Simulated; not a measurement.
This NbMo2S6 structure is the end of a relaxation. The cell was found from a structure generator's guess, not taken from experiment.

Computed with DFT PBE, scalar-relativistic, plane waves, PAW. Cutoff 420 eV, Γ-centred mesh, Gaussian smearing, no spin polarisation.

```cif
data_structure
_symmetry_space_group_name_H-M 'P 1'
_symmetry_Int_Tables_number 1
_cell_length_a 3.2725
_cell_length_b 3.2725
_cell_length_c 19.8460
_cell_angle_alpha 90.000
_cell_angle_beta 90.000
_cell_angle_gamma 120.000
_cell_volume 184.06
loop_
_atom_site_label
_atom_site_type_symbol
_atom_site_fract_x
_atom_site_fract_y
_atom_site_fract_z
_atom_site_occupancy
Nb1 Nb 0.00000 0.00000 0.50000 1
Mo1 Mo 0.00000 0.00000 0.83495 1
Mo2 Mo 0.00000 0.00000 0.16505 1
S1 S 0.33333 0.66667 0.91261 1
S2 S 0.33333 0.66667 0.24268 1
S3 S 0.33333 0.66667 0.57997 1
S4 S 0.66667 0.33333 0.08739 1
S5 S 0.66667 0.33333 0.42003 1
S6 S 0.66667 0.33333 0.75732 1
```

Formation energies are uncorrected and refer to the elements' standard structures at the same level.

Question: Find its symmetry and describe it.

Answer: P-3m1 (No. 164). Conventional cell: a = 3.273 Å, c = 19.846 Å. Nb is surrounded by 6 S at 2.47 Å; around Mo lie 6 S at 2.44 Å; around S on its first site lie 3 Mo at 2.44 Å; S on its second site has 3 Mo at 2.44 Å; 1 more site not described.

Question: What is its formation energy per atom?

Answer: −0.74 eV/atom.

Question: Is it a metal?

Answer: Yes, bands cross the Fermi level on the 12×12×2 mesh.

The last run used a 12×12×2 mesh (in the run's order of axes) for its 9-atom cell and Gaussian smearing of 0.10 eV. No dispersion correction is applied, so the spacing and binding between layers, chains or molecules are poorly described. An odd number of electrons in the primitive cell allows no gap without spin; a larger cell or a magnetic state could open one. The reference form of S is held partly by dispersion forces, which this level lacks. A structure relaxed within its symmetry needn't be a true minimum. Another cell of NbMo2S6 relaxed alike, in P-6m2, lies 194 meV/atom lower, so this cell isn't the stable form at this level.

Wall time of the runs with 9 atoms in the input, where recorded: PBE single point, 16 s; PBE cell relaxation (3 runs), 58 s to 4 min each. They ran on one thread of Arm Neoverse V1. Launch command: `dft run input.yaml --threads 1 --pin off --max-ram 2560MiB --backend cpu --events-out ev --progress --plain --runs-dir out`. Each time covers all that its run computed. The hosts were shared with other jobs. The program was a development build.
